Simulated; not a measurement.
Ba2CaTeO6 (elpasolite) was relaxed with 4 functionals in a PAW code, cell and atoms free, the symmetry of the start kept (meshes: PBE 6×6×6, r2SCAN 6×6×6, PBEsol 6×6×6, LDA 6×6×6). Values at 0 K without nuclear motion; spin polarisation is off, and the phase may be a hypothetical one.

The PBE result:
```yaml
crystal:
  lattice:
    - [0.00000, 4.24391, 4.24391]
    - [4.24391, 0.00000, 4.24391]
    - [4.24391, 4.24391, 0.00000]
  atoms:
    - { symbol: Ba, position: [0.25000, 0.25000, 0.25000] }
    - { symbol: Ba, position: [0.75000, 0.75000, 0.75000] }
    - { symbol: Ca, position: [0.00000, 0.00000, 0.00000] }
    - { symbol: Te, position: [0.50000, 0.50000, 0.50000] }
    - { symbol: O, position: [0.26964, 0.73036, 0.73036] }
    - { symbol: O, position: [0.26964, 0.73036, 0.26964] }
    - { symbol: O, position: [0.73036, 0.26964, 0.73036] }
    - { symbol: O, position: [0.73036, 0.26964, 0.26964] }
    - { symbol: O, position: [0.73036, 0.73036, 0.26964] }
    - { symbol: O, position: [0.26964, 0.26964, 0.73036] }
```

The symmetry is Fm-3m (No. 225, cubic); a = 8.488 Å in the conventional setting, 15.29 Å³ an atom. Ba has 12 O at 3.01 Å; Ca has 6 O at 2.29 Å; Te has 6 O at 1.96 Å; O has 1 Te at 1.96 Å and 1 Ca at 2.29 Å and 4 Ba at 3.01 Å.

Problem. Order the functionals by the relaxed volume, smallest first.
A. r2SCAN
B. PBE
C. LDA
D. PBEsol

Solution. C (14.19 Å³/atom), D (14.65 Å³/atom), A (14.87 Å³/atom), B (15.29 Å³/atom).

Problem. What lattice does PBEsol give?

Solution. a = 8.369 Å; the volume differs by -4.1 % from PBE's. Around Ba lie 12 O at 2.96 Å; around Ca lie 6 O at 2.25 Å; around Te lie 6 O at 1.94 Å (further sites aren't listed).

Problem. What lattice does r2SCAN give?

Solution. a = 8.409 Å; the volume differs by -2.7 % from PBE's. Around Ba lie 12 O at 2.98 Å; around Ca lie 6 O at 2.27 Å; around Te lie 6 O at 1.93 Å (further sites aren't listed).

Problem. Held at the r2SCAN cell, what mean stress do LDA and PBE find, and does its sign point to their own minimum?

Solution. Yes. LDA -4.97 GPa, and its relaxed volume is -4.6 % from r2SCAN's; PBE +3.93 GPa, and its relaxed volume is +2.8 % from r2SCAN's. Compression counts positive, so a positive stress asks for a larger cell.

Wall-clock times with 10 atoms in the input: LDA single point, 2.5 s; PBE band structure, 4.7 s; PBE relaxation, 10 s; PBEsol relaxation, 12 s; LDA relaxation, 14 s; r2SCAN relaxation, 15 s. They ran on 4 threads of Arm Neoverse V2. Launch command: `dft run input.yaml --threads 4 --pin off --max-ram 7372MiB --backend cpu --events-out ev --progress --plain --runs-dir out`. The times give a sense of scale, and aren't a controlled comparison. The hosts were shared, so the times are rough. The program was a development build.
